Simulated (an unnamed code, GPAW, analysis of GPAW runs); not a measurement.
## Hyperfine coupling of Mn2+ on a Ca site in CaO (PBE) (GPAW)

Subject: Mn2+ on a Ca site in CaO. Wanted: its hyperfine coupling, in one set-up (PBE, plane waves 500 eV, 32-site cell, PBE lattice, k: the zone centre alone, start relaxed with the unnamed code). The model is a cell of 32 host atoms with 1 Ca taken out and 1 Mn put in. The isotropic coupling follows from the spin density at the nucleus, the nuclear g-factor and the total spin.

**The experiment.** 55Mn, isotropic, printed as −80.8 10^-4 cm^-1: -242.2 MHz at 300 K, by EPR (room temperature) (quoted in “Parallel-mode EPR spectra of the hexaaqua manganese(II) Ion in tetrahedral symmetry”, 2024, Margrete Juel Henrichsen, Jesper Bendix, Høgni Weihe, quoting earlier work (1979)).

Calculated with GPAW 26.7.0; GPAW plane-wave PAW DFT, PBE; relaxation of all atoms of a defect supercell.

### 1. Starting point

The cell holds 32 atoms: 15 Ca, 1 Mn and 16 O. Cell: a = 8.342 Å, b = 8.342 Å, c = 8.342 Å, α = 109.5°, β = 109.5°, γ = 109.5°. It derives from CaO (space group Fm-3m). Nearest the centre at fractional (0.250, 0.500, 0.250): Mn7 at 0.00 Å, O28 at 2.35 Å, O18 at 2.35 Å, O24 at 2.35 Å, O22 at 2.35 Å, O27 at 2.35 Å, O19 at 2.35 Å, Ca1 at 3.38 Å.

The host's primitive cell comes from a first run (GPAW plane-wave PAW DFT, PBE; relaxation of cell and atoms of a defect-free cell): vectors of 3.406, 3.406 and 3.406 Å. That is 13.97 Å³ an atom. The supercell is built on it.

The start below was first relaxed with the unnamed code (plane-wave PAW DFT, PBE; 9.6 s).

### 2. Relaxation, charge 0

Every later number rests on the structure around the defect, so the atoms are relaxed at the host's lattice first.

run.py

```python
import numpy as np
from ase.io import read, write
from ase.parallel import parprint, world
from gpaw import GPAW, PW
from ase.optimize import BFGS

atoms = read('POSCAR')
magmoms = np.zeros(len(atoms))
magmoms[[6]] = 5 / 1
atoms.set_initial_magnetic_moments(magmoms)
calc = GPAW(mode=PW(500),
            xc='PBE',
            kpts={'size': (1, 1, 1), 'gamma': True},
            occupations={'name': 'fermi-dirac', 'width': 0.01, 'fixmagmom': True},
            nbands=141,
            convergence={'density': 1e-05, 'forces': 0.001},
            maxiter=150,
            symmetry='off',
            txt='gpaw.txt')
atoms.calc = calc
opt = BFGS(atoms, trajectory='relax.traj', logfile='-')
done = opt.run(fmax=0.02, steps=80)
parprint('Converged:', done)
energy = atoms.get_potential_energy()
forces = atoms.get_forces()
parprint(f'Energy: {energy:.6f} eV, largest force {np.linalg.norm(forces, axis=1).max():.4f} eV/A')
calc.write('gs.gpw')
write('final.xyz', atoms)
parprint('Moments:', atoms.get_magnetic_moments().round(3))
for s in range(calc.get_number_of_spins()):
    parprint('Levels (eV), spin', s, calc.get_eigenvalues(kpt=0, spin=s)[-16:].round(3))
```

POSCAR

```
Ca Mn Ca O 
 1.0000000000000000
    -4.8162719397359943    4.8162719397359997    4.8162719397359908
     4.8162719397359890   -4.8162719397360014    4.8162719397359908
     4.8162719397359979    4.8162719397360014   -4.8162719397359908
 Ca  Mn  Ca  O  
   6   1   9  16
Direct
  0.0017735647299106  0.0035471294598211  0.0017735647299106
  0.0017735647299107  0.2517735647299107  0.7535471294598213
  0.0017735647299106  0.4999999999999999  0.4982264352700894
  0.0017735647299105  0.7482264352700893  0.2499999999999999
  0.2500000000000001  0.0000000000000000  0.7500000000000000
  0.2499999999999999  0.2517735647299106  0.4982264352700895
  0.2500000000000000  0.5000000000000000  0.2500000000000000
  0.2500000000000000  0.7482264352700894  0.0017735647299106
  0.4982264352700895 -0.0035471294598211  0.4982264352700895
  0.4982264352700894  0.2517735647299105  0.2500000000000000
  0.4982264352700894  0.4999999999999999  0.0017735647299106
  0.4982264352700895  0.7482264352700896  0.7464528705401789
  0.7499999999999999  0.0000000000000000  0.2499999999999999
  0.7535471294598212  0.2517735647299106  0.0017735647299106
  0.7500000000000000  0.5000000000000001  0.7500000000000000
  0.7464528705401789  0.7482264352700895  0.4982264352700895
  0.0000000000000000  0.0000000000000000  0.5000000000000000
  0.0055739935948460  0.2555739935948459  0.2500000000000000
  0.0055739935948459  0.5000000000000000  0.0055739935948459
  0.0000000000000001  0.7500000000000001  0.7500000000000000
  0.2500000000000000  0.0000000000000000  0.2500000000000000
  0.2500000000000000  0.2555739935948459  0.0055739935948459
  0.2500000000000001  0.5000000000000001  0.7500000000000000
  0.2499999999999999  0.7444260064051541  0.4944260064051541
  0.5000000000000000  0.0000000000000000  0.0000000000000000
  0.5000000000000001  0.2500000000000001  0.7500000000000000
  0.4944260064051541  0.5000000000000000  0.4944260064051541
  0.4944260064051541  0.7444260064051540  0.2499999999999999
  0.7500000000000000  0.0000000000000001  0.7500000000000000
  0.7500000000000000  0.2500000000000000  0.4999999999999999
  0.7500000000000000  0.5000000000000000  0.2500000000000000
  0.7500000000000000  0.7500000000000000 -0.0000000000000000
```

Run with:

```
OMP_NUM_THREADS=1 mpirun -n 4 gpaw python run.py > stdout
```

The program printed:

```text
__  _  _
 | _ |_)|_||  |
 |__||  | ||/\| - 26.7.0

Input parameters:
  mode=PW(ecut=500.0),
  convergence={'density': 1e-05, 'forces': 0.001},
  kpts=MonkhorstPack(size=(1, 1, 1), gamma=True),
  maxiter=150,
  nbands=141,
  occupations=Occupations(name='fermi-dirac', width=0.01, fixmagmom=True),
  symmetry=Symmetry(point_group=False, time_reversal=False),
  xc=XC(name='PBE')

Diagonalizing LCAO Hamiltonian
Converting LCAO to pw mode

              O
          Ca
                O    Ca
           Ca Ca O  O  Ca
                   Ca
          O     CaO  O     Ca
              O  Ca Mn O  O
                   O Ca Ca
                O          O
              Ca    O  Ca Ca    O

                     O     Ca

Atoms  # Å, Bohr magnetons
|    | symbol |         x |         y |         z |    initial magnetic moments |
|----|--------|-----------|-----------|-----------|-----------------------------|
|  0 |     Ca |  0.017084 |  0.000000 |  0.017084 | ( 0.0000,  0.0000,  0.0000) |
|  1 |     Ca |  4.833356 |  2.425220 | -2.408136 | ( 0.0000,  0.0000,  0.0000) |
|  2 |     Ca |  4.799188 |  0.000000 |  0.017084 | ( 0.0000,  0.0000,  0.0000) |
|  3 |     Ca |  4.799188 | -2.391052 |  2.408136 | ( 0.0000,  0.0000,  0.0000) |
|  4 |     Ca |  2.408136 |  4.816272 | -2.408136 | ( 0.0000,  0.0000,  0.0000) |
|  5 |     Ca |  2.408136 |  2.391052 |  0.017084 | ( 0.0000,  0.0000,  0.0000) |
|  6 |     Mn |  2.408136 | -0.000000 |  2.408136 | ( 0.0000,  0.0000,  5.0000) |
|  7 |     Ca |  2.408136 | -2.391052 |  4.799188 | ( 0.0000,  0.0000,  0.0000) |
|  8 |     Ca | -0.017084 |  4.816272 | -0.017084 | ( 0.0000,  0.0000,  0.0000) |
|  9 |     Ca |  0.017084 |  2.391052 |  2.408136 | ( 0.0000,  0.0000,  0.0000) |
| 10 |     Ca |  0.017084 | -0.000000 |  4.799188 | ( 0.0000,  0.0000,  0.0000) |
| 11 |     Ca |  4.799188 |  2.391052 |  2.408136 | ( 0.0000,  0.0000,  0.0000) |
| 12 |     Ca | -2.408136 |  4.816272 |  2.408136 | ( 0.0000,  0.0000,  0.0000) |
| 13 |     Ca | -2.408136 |  2.425220 |  4.833356 | ( 0.0000,  0.0000,  0.0000) |
| 14 |     Ca |  2.408136 |  4.816272 |  2.408136 | ( 0.0000,  0.0000,  0.0000) |
| 15 |     Ca |  2.408136 |  2.391052 |  4.799188 | ( 0.0000,  0.0000,  0.0000) |
| 16 |      O |  2.408136 |  2.408136 | -2.408136 | ( 0.0000,  0.0000,  0.0000) |
| 17 |      O |  2.408136 |  0.000000 |  0.053692 | ( 0.0000,  0.0000,  0.0000) |
| 18 |      O |  2.408136 | -2.354444 |  2.408136 | ( 0.0000,  0.0000,  0.0000) |
| 19 |      O |  7.224408 |  0.000000 |  0.000000 | ( 0.0000,  0.0000,  0.0000) |
| 20 |      O |  0.000000 |  2.408136 |  0.000000 | ( 0.0000,  0.0000,  0.0000) |
| 21 |      O |  0.053692 | -0.000000 |  2.408136 | ( 0.0000,  0.0000,  0.0000) |
| 22 |      O |  4.816272 |  2.408136 |  0.000000 | ( 0.0000,  0.0000,  0.0000) |
| 23 |      O |  4.762580 | -0.000000 |  2.408136 | ( 0.0000,  0.0000,  0.0000) |
| 24 |      O | -2.408136 |  2.408136 |  2.408136 | ( 0.0000,  0.0000,  0.0000) |
| 25 |      O |  2.408136 |  4.816272 |  0.000000 | ( 0.0000,  0.0000,  0.0000) |
| 26 |      O |  2.408136 |  2.354444 |  2.408136 | ( 0.0000,  0.0000,  0.0000) |
| 27 |      O |  2.408136 | -0.000000 |  4.762580 | ( 0.0000,  0.0000,  0.0000) |
| 28 |      O |  0.000000 |  7.224408 |  0.000000 | ( 0.0000,  0.0000,  0.0000) |
| 29 |      O | -0.000000 |  4.816272 |  2.408136 | ( 0.0000,  0.0000,  0.0000) |
| 30 |      O | -0.000000 |  2.408136 |  4.816272 | ( 0.0000,  0.0000,  0.0000) |
| 31 |      O | -0.000000 | -0.000000 |  7.224408 | ( 0.0000,  0.0000,  0.0000) |

Unit cell  # Å
| periodic |         x |         y |         z |  lengths |     angles |
|----------|-----------|-----------|-----------|----------|------------|
|      yes | -4.816272 |  4.816272 |  4.816272 | 8.342028 | 109.471221 |
|      yes |  4.816272 | -4.816272 |  4.816272 | 8.342028 | 109.471221 |
|      yes |  4.816272 |  4.816272 | -4.816272 | 8.342028 | 109.471221 |

Number of symmetries: 1
Symmetry operations  # r_c * U_cc + t_c -> r_c
|   | kind |            matrix            |
|---|------|------------------------------|
| 0 |  E   |  1, 0, 0,  0, 1, 0,  0, 0, 1 |

BZ-sampling:
  Number of BZ points: 1
  Number of IBZ points: 1

  Monkhorst-Pack size: [1, 1, 1]
  Monkhorst-Pack shift: [0, 0, 0]

K-points  # in reciprocal-cell coordinates
|   |                                coordinates |     weight |
|---|--------------------------------------------|------------|
| 0 | (  0.00000000,   0.00000000,   0.00000000) | 1.00000000 |

Plane wave coefficients: 5697
Cutoff: 500.0 eV

Spin-components: 2 (collinear spins)
Bands:           141
Projectors:      161
Spin-degeneracy: 1
Datatype:        float64

Density:
  Valence electrons: 261.0
  Components: 2
  Grid points: [45 45 45]
  Charge: 0.0  # |e|

Potential:
  Grid points: [45 45 45]

species:
  Ca:
    name:    Calcium
    Z:       20.0
    valence: 10
    core:    10
    charge:  0.0  # [|e|]
    compensation charges:
      type: gauss
      rc: 0.37  # [Å]
      lmax: 2
    cutoffs:
      filter: 2.10  # [Å]
      core: 1.17  # [Å]
    projectors
    | kind |    occ | energy [eV] | rcut [Å] |
    |------|--------|-------------|----------|
    |   3s |  2.000 |     -47.086 |    1.175 |
    |   4s |  2.000 |      -3.766 |    1.175 |
    |   3p |  6.000 |     -28.008 |    1.154 |
    |    p |        |      -0.797 |    1.154 |
    |    d |        |       0.000 |    0.937 |

    Using partial waves for Ca as LCAO basis

  Mn:
    name:    Manganese
    Z:       25.0
    valence: 15
    core:    10
    charge:  0.0  # [|e|]
    compensation charges:
      type: gauss
      rc: 0.38  # [Å]
      lmax: 2
    cutoffs:
      filter: 2.14  # [Å]
      core: 0.86  # [Å]
    projectors
    | kind |    occ | energy [eV] | rcut [Å] |
    |------|--------|-------------|----------|
    |   3s |  2.000 |     -85.859 |    1.275 |
    |   4s |  2.000 |      -5.106 |    1.275 |
    |   3p |  6.000 |     -54.597 |    1.281 |
    |   4p |  0.000 |      -1.371 |    1.281 |
    |   3d |  5.000 |      -6.771 |    1.138 |
    |    d |        |      20.441 |    1.138 |

    Using partial waves for Mn as LCAO basis

  O:
    name:    Oxygen
    Z:       8.0
    valence: 6
    core:    2
    charge:  0.0  # [|e|]
    compensation charges:
      type: gauss
      rc: 0.21  # [Å]
      lmax: 2
    cutoffs:
      filter: 1.17  # [Å]
      core: 0.83  # [Å]
    projectors
    | kind |    occ | energy [eV] | rcut [Å] |
    |------|--------|-------------|----------|
    |   2s |  2.000 |     -23.961 |    0.688 |
    |   2p |  4.000 |      -9.029 |    0.598 |
    |    s |        |       3.251 |    0.688 |
    |    p |        |      18.182 |    0.598 |
    |    d |        |       0.000 |    0.619 |

    Using partial waves for O as LCAO basis

Reference energy: -341830.763373  # eV

eigensolver:
  PPCG
  Converge bands: occupied
  niter=2

density mixing:
  MSR1-Mixer
  Pratt-step length: 0.05
  Maximum mixing coefficient: 0.75
  Old densities: 10
  SVD Regularization: 0.005
  Good broyden scale: 1.0
  Trust region scale: 1.0
  Backstep threshold: 4.0
  History deletion threshold: 6.0
  Fourier metric: weight=20.0, sigma=0.015

occupation numbers:
  Fixed magnetic moment: 5.000
  Fermi-Dirac:
    width: 0.0100  # eV

poisson solver:
  ecut: 4000.0  # eV

xc functional:
  name: PBE with 2 nearest neighbor stencil

convergence criteria:
- Maximum integral of absolute [dens]ity change: 1e-05 electrons / valence electron
- Maximum change in the atomic [forces] across last 2 cycles: 0.001 eV/Ang OR
Maximum error relative to the maximum force is below inf
- Maximum [total energy] change in last 3 cyles: 0.0005 eV / valence electron
- Maximum integral of absolute [eigenst]ate change: 4e-08 eV^2 / valence electron
maximum number of iterations: 150

SCF iterations
|iter     | |      energy | eigst |  dens |force |  magmom |
|---------|-|-------------|-------|-------|------|---------|
|iter:   1| | -223.033267 | +0.48 |       |      |  +5.0188|
|iter:   2| | -217.968713 | -0.67 | -0.95 |      |  +5.0178|
|iter:   3| | -205.256968 | +0.02 | -1.01 |      |  +5.0096|
|iter:   4| | -205.868083 | -1.03 | -1.41 |      |  +5.0060|
|iter:   5| | -206.082061 | -1.89 | -1.70 |      |  +5.0020|
|iter:   6| | -206.101719 | -2.61 | -2.12 |      |  +5.0006|
|iter:   7| | -206.109342c| -3.49 | -2.64 |      |  +5.0001|
|iter:   8| | -206.110761c| -4.09 | -2.97 |      |  +5.0000|
|iter:   9| | -206.110891c| -4.69 | -3.49 |      |  +5.0000|
|iter:  10| | -206.110932c| -5.25 | -3.83 |      |  +5.0000|
|iter:  11| | -206.110945c| -5.76 | -4.13 |      |  +5.0000|
|iter:  12| | -206.110951c| -6.47 | -4.38 |      |  +5.0000|
|iter:  13| | -206.110952c| -7.03 | -4.69 |      |  +5.0000|
|iter:  14| | -206.110952c| -7.69c| -5.11c|      |  +5.0000|
|iter:  15| | -206.110952c| -7.89c| -5.37c|-3.73c|  +5.0000|

Converged in 15 steps
Energy contributions relative to reference atoms: (reference = -341830.763373)

Energy contributions:
  Kinetic:         185.081215
  Coulomb:        -136.924928
  Zero:             -8.691240
  External:          0.000000
  Xc:             -245.575999
  Entropy:          -0.000000
  Spinorbit:         0.000000
  ----------------------------
  Free energy:    -206.110952
  Extrapolated:   -206.110952

dipole moment: (-85.955949, -142.910252, -85.955949)  # |e|*Ang

Total magnetic moment: (0.000000, 0.000000, 5.000000)

Local magnetic moments
|        x |        y |         z |
|----------|----------|-----------|
| 0.000000 | 0.000000 |  0.000291 |  # Ca   0
| 0.000000 | 0.000000 |  0.000291 |  # Ca   1
| 0.000000 | 0.000000 |  0.000292 |  # Ca   2
| 0.000000 | 0.000000 |  0.000292 |  # Ca   3
| 0.000000 | 0.000000 |  0.006596 |  # Ca   4
| 0.000000 | 0.000000 |  0.000292 |  # Ca   5
| 0.000000 | 0.000000 |  4.326971 |  # Mn   6
| 0.000000 | 0.000000 |  0.000292 |  # Ca   7
| 0.000000 | 0.000000 |  0.000291 |  # Ca   8
| 0.000000 | 0.000000 |  0.000292 |  # Ca   9
| 0.000000 | 0.000000 |  0.000292 |  # Ca  10
| 0.000000 | 0.000000 |  0.000291 |  # Ca  11
| 0.000000 | 0.000000 |  0.006596 |  # Ca  12
| 0.000000 | 0.000000 |  0.000291 |  # Ca  13
| 0.000000 | 0.000000 |  0.006597 |  # Ca  14
| 0.000000 | 0.000000 |  0.000291 |  # Ca  15
[...]
Fermi levels: 7.445, 7.541
Eigenvalues  # (at kpt = [0.000, 0.000, 0.000])
| band index |      eig [eV] | occ [0-1] |      eig [eV] | occ [0-1] |
|------------|---------------|-----------|---------------|-----------|
|          0 |       -74.663 |     1.000 |       -69.764 |     1.000 |
|        ... |               |           |               |           |
|        123 |         4.274 |     1.000 |         4.298 |     1.000 |
|        124 |         4.274 |     1.000 |         4.298 |     1.000 |
|        125 |         4.655 |     1.000 |         4.672 |     1.000 |
|        126 |         4.655 |     1.000 |         4.672 |     1.000 |
|        127 |         4.656 |     1.000 |         4.673 |     1.000 |
|        128 |         4.794 |     1.000 |         8.008 |     0.000 |
|        129 |         4.794 |     1.000 |         8.008 |     0.000 |
|        130 |         4.795 |     1.000 |         8.008 |     0.000 |
|        131 |         5.843 |     1.000 |         9.084 |     0.000 |
|        132 |         5.843 |     1.000 |         9.113 |     0.000 |
|        133 |         8.566 |     0.000 |         9.113 |     0.000 |
|        134 |         8.606 |     0.000 |         9.113 |     0.000 |
|        135 |         8.616 |     0.000 |         9.353 |     0.000 |
|        136 |         8.838 |     0.000 |         9.353 |     0.000 |
|        137 |        11.189 |     0.000 |        11.630 |     0.000 |
|        ... |               |           |               |           |
|        140 |        11.682 |     0.000 |        11.817 |     0.000 |

Gap: 2.165 eV
Transition (v -> c):
  (s=0, k=0, n=132, [0.00, 0.00, 0.00]) -> (s=1, k=0, n=128, [0.00, 0.00, 0.00])
No difference between direct/indirect transitions

Forces  # eV/Ang
|        x |        y |        z |
|----------|----------|----------|
[...]
|  0.00012 | -0.00014 | -0.00009 |  # O   24
| -0.00015 | -0.00023 |  0.00035 |  # O   25
| -0.00008 |  0.00844 | -0.00008 |  # O   26
|  0.00008 |  0.00045 |  0.00751 |  # O   27
| -0.00021 |  0.00143 | -0.00021 |  # O   28
|  0.00035 | -0.00023 | -0.00015 |  # O   29
|  0.00020 | -0.00006 |  0.00005 |  # O   30
| -0.00029 | -0.00018 |  0.00149 |  # O   31

# Writing to gs.gpw (mode='')
```

The run converged, but on settings that a careful run would not use, so its numbers are not the defect's.

(Continued in part 2 of 2.)

[Logs are printed without paths, hosts, clocks, repeated set-up lines and the standing remarks that a program may print on its own settings, such as how far it seeks lower states.]

[Hosts, paths, dates, database ids (printed as entryN), source tags and the programs' standing remarks are cut or masked in the printed files.]

[For some hosts the program warned that the k-mesh of the response run may be too coarse for force constants and the static dielectric constant; such warnings are not shown here.]
